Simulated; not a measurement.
# Cs2O: the cost of one run

Method: DFT PBE, scalar-relativistic, plane waves, PAW.

**1. Starting point**

The structure is trigonal, space group R-3m (No. 166). Conventional cell: a = 4.256 Å, b = 4.256 Å, c = 18.990 Å, α = 90.00°, β = 90.00°, γ = 120.00°. Around Cs (site symmetry 3m) lie 3 O at 2.86 Å. Around O (site symmetry -3m) lie 6 Cs at 2.86 Å.

As a file:

```cif
data_structure
_symmetry_space_group_name_H-M 'P 1'
_symmetry_Int_Tables_number 1
_cell_length_a 6.7902
_cell_length_b 6.7902
_cell_length_c 6.7902
_cell_angle_alpha 36.528
_cell_angle_beta 36.528
_cell_angle_gamma 36.528
_cell_volume 99.30
loop_
_atom_site_label
_atom_site_type_symbol
_atom_site_fract_x
_atom_site_fract_y
_atom_site_fract_z
_atom_site_occupancy
Cs1 Cs 0.25600 0.25600 0.25600 1
Cs2 Cs 0.74400 0.74400 0.74400 1
O1 O 0.00000 0.00000 0.00000 1
```

The structure comes from the Crystallography Open Database.

**2. A distortion that keeps the symmetry**

The change: strain xx, yy, zz, yz, xz, xy = +1.8, +1.8, +0.3, +0.0, +0.0, +0.0 %; atoms moved by 0.10 Å root mean square, at most 0.12 Å.

The input, input.yaml:

```yaml
crystal:
  lattice:
    - [2.1667499721, 1.2509736796, 6.3503193]
    - [-2.1667499721, 1.2509736796, 6.3503193]
    - [0.0, -2.5019473593, 6.3503193]
  atoms:
    - { symbol: Cs, position: [0.2624494201, 0.2624494201, 0.2624494201] }
    - { symbol: Cs, position: [0.7375505799, 0.7375505799, 0.7375505799] }
    - { symbol: O, position: [0.0, 0.0, 0.0] }
basis:
  ecutwfc: 420
kpoints:
  mp_grid: { grid: [9, 9, 9] }
hamiltonian:
  xc: pbe
scf:
  occupations: { method: gaussian, width: 0.02 }
output:
  forces: true
  stress: true
  eigenvalues: true
```

Q: Estimate wall time and peak memory on 1 thread of an Arm CPU, shared host.

About 8.5 s, with a peak of 0.41 GiB.
